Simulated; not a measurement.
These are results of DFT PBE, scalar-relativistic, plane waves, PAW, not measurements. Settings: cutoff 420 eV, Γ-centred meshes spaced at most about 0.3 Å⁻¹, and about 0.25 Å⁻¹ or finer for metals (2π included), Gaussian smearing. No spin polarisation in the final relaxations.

These are static total energies at zero pressure.

Compare these two cells of LaIr2, each relaxed at this level.

A.

```cif
data_structure
_symmetry_space_group_name_H-M 'Fm-3m'
_symmetry_Int_Tables_number 225
_cell_length_a 6.5048
_cell_length_b 6.5048
_cell_length_c 6.5048
_cell_angle_alpha 90.000
_cell_angle_beta 90.000
_cell_angle_gamma 90.000
_cell_volume 275.24
loop_
_atom_site_label
_atom_site_type_symbol
_atom_site_symmetry_multiplicity
_atom_site_Wyckoff_symbol
_atom_site_fract_x
_atom_site_fract_y
_atom_site_fract_z
_atom_site_occupancy
La1 La 4 a 0.00000 0.00000 0.00000 1
Ir1 Ir 8 c 0.25000 0.75000 0.75000 1
```

B.

```cif
data_structure
_symmetry_space_group_name_H-M 'P6/mmm'
_symmetry_Int_Tables_number 191
_cell_length_a 4.3154
_cell_length_b 4.3154
_cell_length_c 4.2532
_cell_angle_alpha 90.000
_cell_angle_beta 90.000
_cell_angle_gamma 120.000
_cell_volume 68.59
loop_
_atom_site_label
_atom_site_type_symbol
_atom_site_symmetry_multiplicity
_atom_site_Wyckoff_symbol
_atom_site_fract_x
_atom_site_fract_y
_atom_site_fract_z
_atom_site_occupancy
La1 La 1 a 0.00000 0.00000 0.00000 1
Ir1 Ir 2 d 0.33333 0.66667 0.50000 1
```

Problem. Which would you expect to be lower, and how large is the difference?

Solution. B is lower, by 1.15 eV/atom. A has the fluorite type, space group Fm-3m (No. 225), 22.9 Å³/atom and no gap on its mesh; B has the AlB2 type, space group P6/mmm (No. 191), 22.9 Å³/atom and no gap. Counting all near atoms (those within 1.25 times the shortest distance at each site; a plus sign parts nearer from farther groups), A has La 8, Ir 4+6 and B has La 12, Ir 3. In A, around La lie 8 Ir at 2.82 Å; Ir has 4 La at 2.82 Å and 6 Ir at 3.25 Å. In B, La is surrounded by 12 Ir at 3.28 Å and 8 La at 4.25–4.32 Å; around Ir lie 3 Ir at 2.49 Å and 6 La at 3.28 Å. Both come from invented guesses. The part of the Crystallography Open Database at hand lists LaIr2 in space group No. 227, which no cell shown has.

Spin–orbit coupling, which can matter for Ir, is left out. A magnetic state wasn't ruled out in cells without spin, among them P6/mmm. Cells relaxed within their symmetry can be saddle points.

Timing: of two of the runs behind this (PBE cell relaxation; inputs of 3 atoms), the shorter took 59 s of wall time and the longer 1.7 min, on one thread of Arm Neoverse N1. Launch command: `dft run input.yaml --threads 1 --pin off --max-ram 2048MiB --backend cpu --events-out ev --progress --plain --runs-dir out`. The hosts were shared, so the times are rough. The program was a development build.
